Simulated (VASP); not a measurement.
# HfB2 (P6/mmm) in VASP: a series of runs, part 2 of 2

VASP 6.6.1.

## 3. Electrostatic potential, PBE

This run uses another cell than the first one, of 9.94 Å³/atom, 1.016 times its volume.

Input file INCAR:

```
SYSTEM = HfB2
PREC = Accurate
ENCUT = 520
EDIFF = 1E-6
ISMEAR = 1
SIGMA = 0.1
LREAL = .FALSE.
LASPH = .TRUE.
NELM = 60
ALGO = Normal
ISIF = 2
LWAVE = .FALSE.
LCHARG = .TRUE.
GGA = PE
LVHAR = .TRUE.
```

Input file KPOINTS:

```
regular mesh
0
G
  16 16 12
  0 0 0
```

Input file POSCAR:

```
HfB2                                    
1.0
    3.1429031687      0.0000000000      0.0000000000
   -1.5714515844      2.7218339819      0.0000000000
    0.0000000000     -0.0000000000      3.4867286502
  Hf              B             
     1     2
Direct
     0.0000000000000000    0.0000000000000000    0.0000000000000000
     0.3333333300000021    0.6666666699999979    0.5000000000000000
     0.6666666699999979    0.3333333300000021    0.5000000000000000
```

Potentials or basis: VASP PAW PBE potentials, release 64 (Hf_pv, B).

Launch:

```sh
cat potpaw_PBE.64/Hf_pv/POTCAR potpaw_PBE.64/B/POTCAR > POTCAR
mpirun -np 1 vasp_std > vasp.out
```

OUTCAR:

```text
SYSTEM = HfB2
   PREC = Accurate
   ENCUT = 520
   EDIFF = 1E-6
   ISMEAR = 1
   LREAL = .FALSE.
   LASPH = .TRUE.
   NELM = 60
   ISIF = 2
   GGA = PE

 ion  position               nearest neighbor table
   1  0.000  0.000  0.000-   2 2.52   3 2.52   2 2.52   3 2.52   2 2.52   2 2.52   3 2.52   3 2.52
                             3 2.52   3 2.52   2 2.52   2 2.52
   2  0.333  0.667  0.500-   3 1.81   3 1.81   3 1.81   1 2.52   1 2.52   1 2.52   1 2.52   1 2.52
                             1 2.52
   3  0.667  0.333  0.500-   2 1.81   2 1.81   2 1.81   1 2.52   1 2.52   1 2.52   1 2.52   1 2.52
                             1 2.52

  LATTYP: Found a hexagonal cell.
 ALAT       =     3.1429031687
 C/A-ratio  =     1.1093974148

  Lattice vectors:

 A1 = (   3.1429031687,   0.0000000000,   0.0000000000)
 A2 = (  -1.5714515844,   2.7218339819,   0.0000000000)
 A3 = (   0.0000000000,   0.0000000000,   3.4867286502)

Analysis of symmetry for initial positions (statically):
=====================================================================
 Subroutine PRICEL returns:
 Original cell was already a primitive cell.

 Routine SETGRP: Setting up the symmetry group for a
 hexagonal supercell.

 Subroutine GETGRP returns: Found 24 space group operations
 (whereof 24 operations were pure point group operations)
 out of a pool of 24 trial point group operations.

The static configuration has the point symmetry D_6h.

Analysis of symmetry for dynamics (positions and initial velocities):
=====================================================================
 Subroutine PRICEL returns:
 Original cell was already a primitive cell.

 Routine SETGRP: Setting up the symmetry group for a
 hexagonal supercell.

 Subroutine GETGRP returns: Found 24 space group operations
 (whereof 24 operations were pure point group operations)
 out of a pool of 24 trial point group operations.

The dynamic configuration has the point symmetry D_6h.

[... 125 lines left out ...]
   GGA     = PE    functional components
   LHFCALC =     F    Hartree Fock is set to
   AEXX    =    0.0000 exact exchange contribution
   IVDW    =     0    specifies the selected vdW correction
   LEPSILON=     F    determine dielectric tensor
   LRPA    =     F    only Hartree local field effects (RPA)
 non-spin polarized calculation
 Methfessel and Paxton  Order N= 1 SIGMA  =   0.10
  energy-cutoff  :      520.00
  volume of cell :       29.83
 maximum number of plane-waves:       818
 NGX is ok and might be reduce to    24
   NGX = 11   NGY = 11   NGZ = 13

 number of electron      15.9999997 magnetization

 Free energy of the ion-electron system (eV)
  ---------------------------------------------------
  ext. energy  EPLUGINS =         0.00000000
  ---------------------------------------------------
  free energy    TOTEN  =       -26.40090688 eV

  energy without entropy =      -26.40077567  energy(sigma->0) =      -26.40086314

 E-fermi :   7.7013     XC(G=0): -12.5789

 val. band max:        7.6796580843   @ k =   0.1875   0.1875   0.0833
 cond. band min:       7.7046746377   @ k =   0.0625   0.0625   0.5000
 fundamental gap:      0.0250165534
 Fermi energy:         7.7012806682

 k-point     1 :       0.0000    0.0000    0.0000
  band No.  band energies     occupation
      1     -23.0063      2.00000
      2     -22.5115      2.00000
      3     -22.5115      2.00000
      4      -6.0932      2.00000
      5       4.6424      2.00000
      6       4.7573      2.00000
      7       4.7573      2.00000
      8       4.8478      2.00000
      9      11.6496      0.00000
     10      11.6496      0.00000
     11      12.2725      0.00000
     12      12.2725      0.00000
[... 331 lines left out ...]
 k-point    24 :       0.2500    0.1875    0.0000
  band No.  band energies     occupation
      1     -23.0968      2.00000
      2     -22.8902      2.00000
      3     -22.7584      2.00000
      4      -3.3731      2.00000
      5       0.7691      2.00000
      6       2.3458      2.00000
      7       3.9188      2.00000
      8       7.1871      2.00000
      9       7.7773      0.04178
     10       9.0158     -0.00000
     11      13.6856      0.00000
     12      14.3670      0.00000

 [... further k-points ...]
[... 5 lines left out ...]
  --------------------------------------------------------------------------------------
  -------------------------------------------------------------------------------------
  Total        0.0034433      0.0034433      0.0026011     -0.0000000     -0.0000000      0.0000000
  in kB        0.1849569      0.1849569      0.1397177     -0.0000000     -0.0000000      0.0000000
  external PRESSURE =       0.1698772 kB  Pullay stress =       0.0000000 kB

 VOLUME and BASIS-vectors are now :
 -----------------------------------------------------------------------------
  energy-cutoff  :      520.00
  volume of cell :       29.83
      direct lattice vectors                 reciprocal lattice vectors
     3.142903169  0.000000000  0.000000000     0.318177159  0.183699668  0.000000000
    -1.571451584  2.721833982  0.000000000     0.000000000  0.367399337  0.000000000
     0.000000000  0.000000000  3.486728650     0.000000000  0.000000000  0.286801785

 POSITION                                       TOTAL-FORCE (eV/Angst)
 -----------------------------------------------------------------------------------
      0.00000      0.00000      0.00000         0.000000      0.000000     -0.000000
     -0.00000      1.81456      1.74336         0.000000      0.000000      0.000000
      1.57145      0.90728      1.74336        -0.000000      0.000000     -0.000000
 -----------------------------------------------------------------------------------
    total drift:                                0.000000     -0.000000     -0.000000

  FREE ENERGIE OF THE ION-ELECTRON SYSTEM (eV)
  ---------------------------------------------------
  free  energy   TOTEN  =       -26.4009068791 eV

  energy  without entropy=      -26.4007756702  energy(sigma->0) =      -26.40086314
```

OSZICAR:

```text
N       E                     dE             d eps       ncg     rms          rms(c)
DAV:   1     0.298982093218E+02    0.29898E+02   -0.84759E+03  5040   0.127E+03
DAV:   2    -0.269641896341E+02   -0.56862E+02   -0.53220E+02  6256   0.244E+02
DAV:   3    -0.287629679174E+02   -0.17988E+01   -0.17756E+01  6620   0.330E+01
DAV:   4    -0.287771469421E+02   -0.14179E-01   -0.14157E-01  6160   0.321E+00
DAV:   5    -0.287772910718E+02   -0.14413E-03   -0.14409E-03  6608   0.264E-01    0.521E+01
DAV:   6    -0.265080230676E+02    0.22693E+01   -0.52831E+00  6124   0.150E+01    0.383E+01
DAV:   7    -0.264701496253E+02    0.37873E-01   -0.16664E+00  6404   0.882E+00    0.119E+01
DAV:   8    -0.264060803590E+02    0.64069E-01   -0.46765E-01  6012   0.479E+00    0.182E+00
DAV:   9    -0.264009847368E+02    0.50956E-02   -0.35533E-02  5900   0.145E+00    0.265E-01
DAV:  10    -0.264009069197E+02    0.77817E-04   -0.10238E-03  6228   0.277E-01    0.360E-01
DAV:  11    -0.264009112458E+02   -0.43261E-05   -0.10233E-04  6164   0.824E-02    0.196E-01
DAV:  12    -0.264009066971E+02    0.45488E-05   -0.10224E-05  6216   0.284E-02    0.217E-02
DAV:  13    -0.264009068791E+02   -0.18202E-06   -0.37016E-07  3508   0.644E-03
   1 F= -.26400907E+02 E0= -.26400863E+02  d E =-.131209E-03
```

stdout:

```text
POSCAR found type information on POSCAR HfB
 POSCAR found :  2 types and       3 ions
 scaLAPACK will be used
 LDA part: xc-table for (Slater+PW92), standard interpolation
 POSCAR, INCAR and KPOINTS ok, starting setup
 FFT: planning ... GRIDC
 FFT: planning ... GRID_SOFT
 FFT: planning ... GRID
 WAVECAR not read
 entering main loop
```

Wall time 37 s (1 thread of Intel Xeon Platinum 8375C at 2.90GHz (Ice Lake), shared host); peak memory 0.21 GiB.

What came out:

- Free energy: -26.4009 eV
- Pressure: 0.0 GPa
- Band gap on the k mesh: none (metal or under the smearing width)

Levels at points of the mesh, in eV from the Fermi level:
```tsv
k point	band 6	band 7	band 8	band 9	band 10	band 11
(0.00, 0.00, 0.00)	-2.94	-2.94	-2.85	3.95	3.95	4.57
(0.50, 0.00, 0.00)	-4.18	-3.49	-2.91	2.03	2.66	5.48
(0.00, 0.00, 0.50)	-1.25	-1.25	0.27	0.27	0.94	0.94
(0.50, 0.00, 0.50)	-5.01	-4.75	-2.74	3.92	4.06	6.17
```

The run has no spin-orbit coupling, so splittings on Hf are missing.
